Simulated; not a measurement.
## Relaxing iron (beta-Sn type)

Level of theory: DFT, PBEsol, plane waves (420 eV) with PAW, scalar-relativistic. (PAW data from PBE, frozen cores regenerated.)

k-point mesh 14×14×10, Fermi-Dirac smearing 0.05 eV, starting moments 2.50 ×2 μB. Cell and atoms relax.

Starting structure:

```xyz
2
Lattice="-2.2456 2.2456 1.2261 2.2456 -2.2456 1.2261 2.2456 2.2456 -1.2261" Properties=species:S:1:pos:R:3 pbc="T T T"
Fe    0.0000    0.0000    0.0000
Fe    0.0000    2.2456    0.6130
```

Question: The pressure at the start is -4.8 GPa. By how much does the volume change?

Answer: From 12.37 to 11.22 Å³ per atom, -9.3 %. The final cell has a = 2.385 Å, b = 4.519 Å, c = 8.324 Å.

The cell has left the beta-Sn structure type; it ends in C2/c.

Question: How much energy does the relaxation gain?

Answer: 451.2 meV per atom.

The k-point mesh keeps fewer symmetry operations than the starting structure has, so the cell can leave it.

Question: Which magnetic state does it end in?

Answer: ferromagnetic, net 2.32 μB per atom; moments 2.33 ×2 μB.

Cost: the PBEsol relaxation behind this (2 atoms in its input) took 7.7 min on 2 threads (processor not recorded). The program was a development build.
